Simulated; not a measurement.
The elements of this relaxed trial crystal are hidden behind letters.

```
lattice vectors (Å)
   3.3994    0.0000    0.0000
   0.0000    3.3994    0.0000
   0.0000    0.0000   11.5277
fractional positions
X 0.5000 0.5000 0.6400
X 0.0000 0.0000 0.5000
X 0.5000 0.5000 0.8740
X 0.5000 0.5000 0.1260
X 0.5000 0.5000 0.3600
Z 0.0000 0.0000 0.2469
Z 0.0000 0.0000 0.7531
Q 0.0000 0.0000 0.0000
```

The calculation used DFT PBE, scalar-relativistic, plane waves, PAW. Plane waves to 420 eV, a 10×10×4 mesh through Γ for the 8-atom cell and 0.10 eV Gaussian smearing; no spin polarisation.

* Space group: P4/mmm (No. 123)
* Conventional cell: a = 3.399 Å, c = 11.528 Å
* Volume per atom: 16.65 Å³
* Density: 13.30 g/cm³
* Formation energy: −0.22 eV/atom
* Gap on the 10×10×4 mesh of the 8-atom cell: 0 eV (a metal)

Energies are uncorrected and count from the elements' standard states at the same level.

**Question.** X is a d-block element of period 6, Z is a p-block element of period 3 and Q is a d-block element of period 5. Which elements are they?

**Answer.** X = Ta, Z = Si, Q = Pd, so the formula is Ta5Si2Pd. Density times volume gives a mean mass of 13.30 × 16.65/1.6605 = 133.4 u per atom, and this set has 133.4 u. Ta on a site of symmetry 4mm has 1 Ta at 2.70 Å, 4 Si at 2.73 Å, 4 Ta at 2.90 Å, 1 Ta at 3.23 Å and 4 Ta at 3.40 Å; around Si lie 9 Ta at 2.73–2.92 Å, 1 Pd at 2.85 Å and 4 Si at 3.40 Å; Pd has 8 Ta at 2.81 Å, 2 Si at 2.85 Å and 4 Pd at 3.40 Å; 2 more sites not described. Other sets within the hints have nearly the same mass, so mass alone doesn't settle it; this one was computed.

These runs have no spin–orbit coupling, which can matter for Ta. Symmetry constrained the relaxation, so the result can be a saddle point. Another cell of the same search, in I4/mcm, lies 203 meV/atom lower, so this cell isn't the stable form at this level.

Wall time of the runs, where recorded: PBE single point (8 atoms), 29 s; PBE cell relaxation (3 runs, 8 to 16 atoms), 36 s to 8 min each. They ran on one thread of Intel Xeon Platinum 8375C (Ice Lake). Launch command: `dft run input.yaml --threads 1 --pin off --max-ram 2560MiB --backend cpu --events-out ev --progress --plain --runs-dir out`. Each time covers all that its run computed. The hosts were shared, so the times are rough. The program was a development build.
